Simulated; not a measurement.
An input:

```yaml
crystal:
  lattice:
    - [2.4835174238, 0.0, 0.0]
    - [0.0, 2.4835174238, 0.0]
    - [0.0, 0.0, 3.5125072995]
  atoms:
    - { symbol: Ni, position: [0.0, 0.0, 0.0], spin: -0.673, spin_axis: [0, 0, 1] }
    - { symbol: Ni, position: [0.5, 0.5, 0.5], spin: -0.673, spin_axis: [0, 0, 1] }
hamiltonian:
  xc: pbe
  pseudopotentials:
    kind: paw_fr
    paw:
      Ni: "pseudopotentials/Ni.paw"
basis:
  ecutwfc: 420
  fft_grid_basis: typed
kpoints:
  mp_grid: { grid: [13, 13, 9], shift: [0, 0, 0] }
magnetization:
  noncollinear: true
  spin_orbit: true
scf:
  occupations: { method: fermi_dirac, width: 0.05 }
```

and its output:

```
Engine: dft, x86_64-unknown-linux-gnu
Pseudopotentials: kind: paw_fr
Pseudopotential: Ni, paw_fr, valence charge 18, recommended cutoff 420 eV (normal) 
Functional definition: PBE
  parameter kappa = 0.804
  parameter beta = 0.06672455060314922
  exchange = pbe_x(kappa = kappa, mu = beta*pi^2/3)
  correlation = pbe_c(beta = beta)
Crystal: 2 atoms, lattice volume = 21.665 Å³
Basis set: ecut = 420 eV, 403 PW (Γ)
Bands: 44, of which v1, the nominal top of the filled ones, is band 36 counted from 1 (35 counted from 0)
Symmetry: 16 space group operations + 16 with time reversal
Magnetic group: BNS 139.537 (UNI 1197), of the structure as read, at distance tolerance 2.8e-5 Å
k-points: 140 of 1521 (time reversal used)
Projection manifold: j_resolved (fully-relativistic pseudo-atomic orbitals)
Non-local potential: Ni, projectors of the file, l = 0: 3, l = 1: 4, l = 2: 6, l = 3: 2
PAW form: soft (Blöchl's): semilocal exchange-correlation on the pseudo side does not see the compensation charge
PAW one-centre angular grid: Ni, 590 points (default); XC on 64 Gauss nodes
Initial density: superposition of atomic densities (chi_scale 0.1, normalization cell)
Starting moments: Σ|m| = 1.346 μB on 2 of 2 sites
Initial wavefunctions: pseudopotential atomic-orbital guess
Functional: x = pbe(κ = 0.804, μ = 0.2195149727645171), c = pbe(β = 0.06672455060314922)
iter 1 solved again at ethr=2.80e-4 eV; its pass at ethr=3.10e-3 eV (dr2=1.01e-1 eV) is discarded
SCF iter   1: F=—  HF=-11680.045082 eV  |F-HF|=—  |Δ(HF+E_count)|=         —  Δρ=3.36e-2  dr2=9.27e-2  dr2_m=2.47e-2  ethr=2.80e-4  |M|=1.21e0 ∫|m|=1.26e0 μB  |m|>n=0.0e0 m-floor=0.0e0 τ_xc=2.9e-16 mc-row=0.0e0  β_m=0.30  ⟨swp⟩=1.6  Hψ=37108  notcnv=0
SCF iter   2: F=—  HF=-11680.058913 eV  |F-HF|=—  |Δ(HF+E_count)|=   1.38e-2  Δρ=1.96e-2  dr2=2.57e-2  dr2_m=1.90e-2  ethr=2.58e-4  |M|=1.21e0 ∫|m|=1.29e0 μB  |m|>n=0.0e0 m-floor=0.0e0 τ_xc=7.4e-5 mc-row=0.0e0  β_m=1.00  ⟨swp⟩=2.6  Hψ=9601  notcnv=0
SCF iter   3: F=—  HF=-11680.063880 eV  |F-HF|=—  |Δ(HF+E_count)|=   4.97e-3  Δρ=1.01e-2  dr2=9.27e-3  dr2_m=2.37e-3  ethr=7.14e-5  |M|=1.21e0 ∫|m|=1.34e0 μB  |m|>n=0.0e0 m-floor=0.0e0 τ_xc=9.9e-5 mc-row=0.0e0  β_m=1.00  ⟨swp⟩=2.0  Hψ=10073  notcnv=0
SCF iter   4: F=—  HF=-11680.064893 eV  |F-HF|=—  |Δ(HF+E_count)|=   1.01e-3  Δρ=3.27e-3  dr2=4.37e-4  dr2_m=5.35e-4  ethr=2.57e-5  |M|=1.21e0 ∫|m|=1.36e0 μB  |m|>n=0.0e0 m-floor=0.0e0 τ_xc=1.5e-4 mc-row=0.0e0  β_m=1.00  ⟨swp⟩=2.0  Hψ=10283  notcnv=0  defer=80
SCF iter   5: F=—  HF=-11680.069092 eV  |F-HF|=—  |Δ(HF+E_count)|=   4.20e-3  Δρ=2.45e-3  dr2=2.51e-5  dr2_m=3.03e-4  ethr=1.21e-6  |M|=1.22e0 ∫|m|=1.38e0 μB  |m|>n=0.0e0 m-floor=0.0e0 τ_xc=2.0e-4 mc-row=0.0e0  β_m=1.00  ⟨swp⟩=2.0  Hψ=11970  notcnv=0  defer=95
SCF iter   6: F=—  HF=-11680.071889 eV  |F-HF|=—  |Δ(HF+E_count)|=   2.80e-3  Δρ=1.63e-3  dr2=2.18e-4  dr2_m=1.35e-4  ethr=6.97e-8  |M|=1.23e0 ∫|m|=1.39e0 μB  |m|>n=0.0e0 m-floor=0.0e0 τ_xc=2.3e-4 mc-row=0.0e0  β_m=1.00  ⟨swp⟩=2.0  Hψ=11316  notcnv=0  defer=95
SCF iter   7: F=—  HF=-11680.073801 eV  |F-HF|=—  |Δ(HF+E_count)|=   1.91e-3  Δρ=1.59e-3  dr2=2.74e-4  dr2_m=7.56e-5  ethr=6.97e-8  |M|=1.23e0 ∫|m|=1.40e0 μB  |m|>n=0.0e0 m-floor=0.0e0 τ_xc=2.6e-4 mc-row=0.0e0  β_m=0.30  ⟨swp⟩=2.0  Hψ=11170  notcnv=0  defer=95
Mixer restart at iter 7: flushing history
spin-set hold released at iteration 7 (site moments contracting): the magnetisation degrees of freedom join the quasi-Newton model from the next iteration; the mixer history was flushed
SCF iter   8: F=—  HF=-11680.075391 eV  |F-HF|=—  |Δ(HF+E_count)|=   1.59e-3  Δρ=1.65e-3  dr2=2.76e-5  dr2_m=1.36e-4  ethr=6.97e-8  |M|=1.24e0 ∫|m|=1.40e0 μB  |m|>n=0.0e0 m-floor=0.0e0 τ_xc=2.7e-4 mc-row=0.0e0  β_m=0.65  ⟨swp⟩=2.0  Hψ=11202  notcnv=0  defer=95
SCF iter   9: F=—  HF=-11680.077857 eV  |F-HF|=—  |Δ(HF+E_count)|=   2.47e-3  Δρ=5.09e-3  dr2=3.02e-3  dr2_m=3.19e-4  ethr=6.97e-8  |M|=1.25e0 ∫|m|=1.43e0 μB  |m|>n=0.0e0 m-floor=0.0e0 τ_xc=3.3e-4 mc-row=0.0e0  β_m=0.51  ⟨swp⟩=3.1  Hψ=16225  notcnv=0  defer=97
SCF iter  10: F=—  HF=-11680.077225 eV  |F-HF|=—  |Δ(HF+E_count)|=   6.32e-4  Δρ=1.62e-3  dr2=8.65e-5  dr2_m=1.30e-4  ethr=6.97e-8  |M|=1.25e0 ∫|m|=1.43e0 μB  |m|>n=0.0e0 m-floor=0.0e0 τ_xc=3.5e-4 mc-row=0.0e0  β_m=0.69  ⟨swp⟩=3.1  Hψ=14595  notcnv=0  defer=107
SCF iter  11: F=—  HF=-11680.077298 eV  |F-HF|=—  |Δ(HF+E_count)|=   7.25e-5  Δρ=2.25e-4  dr2=5.86e-6  dr2_m=2.07e-6  ethr=6.97e-8  |M|=1.25e0 ∫|m|=1.43e0 μB  |m|>n=0.0e0 m-floor=0.0e0 τ_xc=3.8e-4 mc-row=0.0e0  β_m=0.84  ⟨swp⟩=2.0  Hψ=11267  notcnv=0  defer=109
SCF iter  12: F=—  HF=-11680.077298 eV  |F-HF|=—  |Δ(HF+E_count)|=   2.61e-7  Δρ=3.88e-5  dr2=1.60e-7  dr2_m=2.72e-8  ethr=1.63e-8  |M|=1.25e0 ∫|m|=1.43e0 μB  |m|>n=0.0e0 m-floor=0.0e0 τ_xc=3.8e-4 mc-row=0.0e0  β_m=0.92  ⟨swp⟩=2.0  Hψ=8024  notcnv=0  defer=109
SCF iter  13: F=-11680.077298 eV  HF=-11680.077298 eV  |F-HF|=6.74e-9  |Δ(HF+E_count)|=   3.96e-9  Δρ=8.14e-6  dr2=6.87e-9  dr2_m=8.88e-10  ethr=2.78e-10  |M|=1.25e0 ∫|m|=1.43e0 μB  |m|>n=0.0e0 m-floor=0.0e0 τ_xc=3.8e-4 mc-row=0.0e0  ⟨swp⟩=3.0  Hψ=15331  notcnv=0
SCF 1 converged in 13 iterations: F = -11680.077298 eV  dr2 = 6.87e-9
SCF converged after 13 iterations
Magnetization: |M| = 1.2525 μB,  M = (+0.0000, +0.0000, -1.2525) μB
Absolute magnetization: 1.4334 μB (∫|m|, with the PAW one-centre terms)
  site 0: m = (+0.0000, +0.0000, -0.6646) μB, |m| = 0.6646 μB  (R = 1.02 Å)
  site 1: m = (-0.0000, -0.0000, -0.6646) μB, |m| = 0.6646 μB  (R = 1.02 Å)
Free energy (F): -11680.077298 eV
Harris-Foulkes:  -11680.077298 eV  (|F-HF|=6.74e-9)
Internal energy: -11680.049528 eV  (E = F + TS)
E sigma→0 (E₀):  -11680.063413 eV
Entropy (-TS):   -0.027770 eV (-13.885 meV/atom)
Fermi energy:    18.293937 eV
--- Per-component energies (eV) ---
  E_band       = -565.518365
  E_kinetic    = 564.384167
  E_local      = -6859.222937  (includes V_loc(G=0)·N_el)
  E_nonlocal   = 1270.447726
  E_hartree    = 2863.633296
  E_xc         = -169.706833
  E_vxc        = -218.843763  (∫ρ·V_xc dr)
  E_paw        = -3259.419090  (= ΣΔE_a)
  E_vpaw       = -1049.560163  (= ΣTr[D̂ρ^β])
  E_aug_tail   = 0.001131  (compensation charges beyond the density's cutoff)
  E_ewald      = -6090.166988
  E_smearing   = -0.027770  (= −TS)
  E_closure    = 0.000000  (closes the sum)
  Σ components = -11680.077298   (vs F -11680.077298, Δ=0.00e0)
```

Run time: the run behind this (2 atoms in its input) took 56 s of wall time on one thread (processor not recorded). The program was a development build.
